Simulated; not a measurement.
This script for a comparison of enthalpies under pressure of two structures of Ta with the DFT code, driven from Python holds a mistake.

The script, `run_transition.py`:
```python
# -*- coding: utf-8 -*-
'''Enthalpies of two structures of Ta under pressure.'''

import warnings

import dft as az
import numpy as np
from tabulate import tabulate


def sc(a_site, a):
    return (
        az.Lattice.cubic(a)
        .space_group(221)
        .atom(a_site, (0, 0, 0))
    )


def diamond(a_site, a):
    return az.Crystal.diamond(a_site, a=a)


def compute(name, crystal, pressure=0.0):
    calc = (
        crystal.calculation()
        .functional('PBEsol')
        .basis(450)
        .kpoints(spacing=0.16)
        .occupations('fermi_dirac', width=0.1)
    )
    calc = calc.relax(force_tolerance=0.01, max_steps=30, cell=True, pressure=pressure)
    return calc.run()


def volume_per_atom(outcome):
    return abs(np.linalg.det(outcome.lattice.cell_ang)) / len(outcome.lattice.sites)


def main():
    warnings.simplefilter('ignore', az.DeckWarning)

    phases = {}
    phases['sc'] = sc('Ta', 2.71)
    phases['diamond'] = diamond('Ta', 5.72)

    # H = E + PV, with 1 eV per cubic angstrom equal to 160.2 GPa
    pressures = [0, 20, 40, 60]
    enthalpy, volume = {name: [] for name in phases}, {name: [] for name in phases}
    for p in pressures:
        for name, crystal in phases.items():
            o = compute(name, crystal, pressure=p)
            volume[name].append(volume_per_atom(o))
            enthalpy[name].append(o.report['energy_sigma0_ev'] / len(o.lattice.sites) + p * volume[name][-1])
    gap = np.array(enthalpy['diamond']) - np.array(enthalpy['sc'])
    rows = [(p, va, vb, 1000 * d) for p, va, vb, d in zip(pressures, volume['sc'], volume['diamond'], gap)]
    print(tabulate(rows, headers=['P (GPa)', 'V sc (A^3/atom)', 'V diamond (A^3/atom)', 'H(diamond) - H(sc) (meV/atom)'], floatfmt='.4f', tablefmt='plain'))
    crossings = [p0 - g0 * (p1 - p0) / (g1 - g0) for p0, p1, g0, g1 in zip(pressures, pressures[1:], gap, gap[1:]) if g0 * g1 < 0]
    print('crossing near', [round(float(p), 1) for p in crossings], 'GPa') if crossings else print('no crossing in this range')


if __name__ == '__main__':
    main()
```

Output of `python run_transition.py`:
```text
  P (GPa)    V sc (A^3/atom)    V diamond (A^3/atom)    H(diamond) - H(sc) (meV/atom)
        0            19.9404                 27.0640                        1870.2875
       20            17.9239                 22.3369                       90265.8623
       40            16.5864                 19.8739                      133706.6667
       60            15.6029                 18.3324                      166144.0413
no crossing in this range
```

The script ran to its end, but the result can't be trusted. Why?

The fault: the PV term multiplies GPa by cubic angstrom with no conversion to eV. The correction:

```diff
--- before
+++ after
@@ -52,3 +52,3 @@
             volume[name].append(volume_per_atom(o))
-            enthalpy[name].append(o.report['energy_sigma0_ev'] / len(o.lattice.sites) + p * volume[name][-1])
+            enthalpy[name].append(o.report['energy_sigma0_ev'] / len(o.lattice.sites) + p * volume[name][-1] / 160.21766)
     gap = np.array(enthalpy['diamond']) - np.array(enthalpy['sc'])
```

The mended script runs so:

```console
$ python run_transition.py
  P (GPa)    V sc (A^3/atom)    V diamond (A^3/atom)    H(diamond) - H(sc) (meV/atom)
        0            19.9404                 27.0640                        1870.2875
       20            17.9239                 22.3369                        2556.5406
       40            16.5864                 19.8739                        3025.6784
       60            15.6029                 18.3324                        3393.0385
no crossing in this range
```

Notes:
- At a fixed pressure a relaxation lowers the enthalpy F + PV, while F alone can rise.
- Spin-orbit coupling, which matters for elements this heavy, is left out.
- Only these two structures are compared, at zero temperature and with their symmetry kept; either may be hypothetical, and another phase may be lower than both. Differences under 10 to 15 meV an atom lie within the error of mesh and functional.
- The cells are prototypes set up for this calculation and needn't exist.
- The whole script took 75 s on 1 thread of Arm Neoverse V2 (shared host), peak memory 0.47 GiB.
